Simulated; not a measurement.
Level of theory: DFT PBE, scalar-relativistic, plane waves, PAW. Settings: cutoff 420 eV, Γ-centred meshes spaced at most about 0.3 Å⁻¹, and about 0.25 Å⁻¹ or finer for metals (2π included), Gaussian smearing. No spin polarisation.

Each guess is relaxed in cell and atoms at zero pressure, on a coarse mesh first where it starts far from rest and then on a converged one. The steps can't lower the symmetry of the start, but it can rise. Energies are static (0 K, no zero-point motion).

Two unrelaxed guesses for Ga₂GeSe₂:

A.

```xyz
5
Lattice="4.1630 0.0000 0.0000 -2.0815 3.6052 0.0000 0.0000 0.0000 8.2526" Properties=species:S:1:pos:R:3 pbc="T T T"
Ga    0.0000    2.4035    4.1263
Ga    2.0815    1.2017    4.1263
Ge    0.0000    0.0000    4.1263
Se    0.0000    0.0000    2.2419
Se    0.0000    0.0000    6.0107
```

B.

```xyz
5
Lattice="4.0815 0.0000 0.0000 0.0000 4.0815 0.0000 0.0000 0.0000 7.3086" Properties=species:S:1:pos:R:3 pbc="T T T"
Ga    0.0000    2.0408    0.0000
Ga    2.0408    0.0000    0.0000
Ge    2.0408    2.0408    0.0000
Se    2.0408    2.0408    1.9530
Se    2.0408    2.0408    5.3556
```

Question: Do they relax into the same structure? If not, which is lower?

Answer: No. A ends lower, by 138 meV/atom. A: P6/mmm at 24.8 Å³/atom → P6/mmm at 31.5 Å³/atom; B: P4/mmm at 24.4 Å³/atom → P4/mmm at 41.6 Å³/atom. Counting Ge or Se atoms around Ga (for each partner element, those within 1.25 times its shortest distance or 1.15 times the sum of covalent radii, where it is the nearest in units of that sum or under 1.3), the end of A has Ga 3 and the end of B has Ga 2. The end of A and the end of B both hold Se–Se pairs. End of A. Conventional cell: a = 4.941 Å, c = 7.439 Å. Ga is surrounded by 3 Ge at 2.85 Å, 3 Ga at 2.85 Å and 6 Se at 3.75 Å; around Ge lie 2 Se at 2.43 Å and 6 Ga at 2.85 Å; around Se lie 1 Ge at 2.43 Å, 1 Se at 2.58 Å and 6 Ga at 3.75 Å. End of B. Conventional cell: a = 5.283 Å, c = 7.459 Å. Ga is surrounded by 2 Ge at 2.64 Å; around Ge lie 2 Se at 2.44 Å and 4 Ga at 2.64 Å; Se has 1 Ge at 2.44 Å and 1 Se at 2.59 Å.

Ends held by symmetry can be saddle points. Neither end is the lowest form computed: that has space group P-3m1 (No. 164) and lies 0.77 eV/atom below the better end. Even the lowest of the cells shown lies +0.30 eV/atom against the elements. Some candidate types were left out of the draw beforehand, so a known form may be missing.
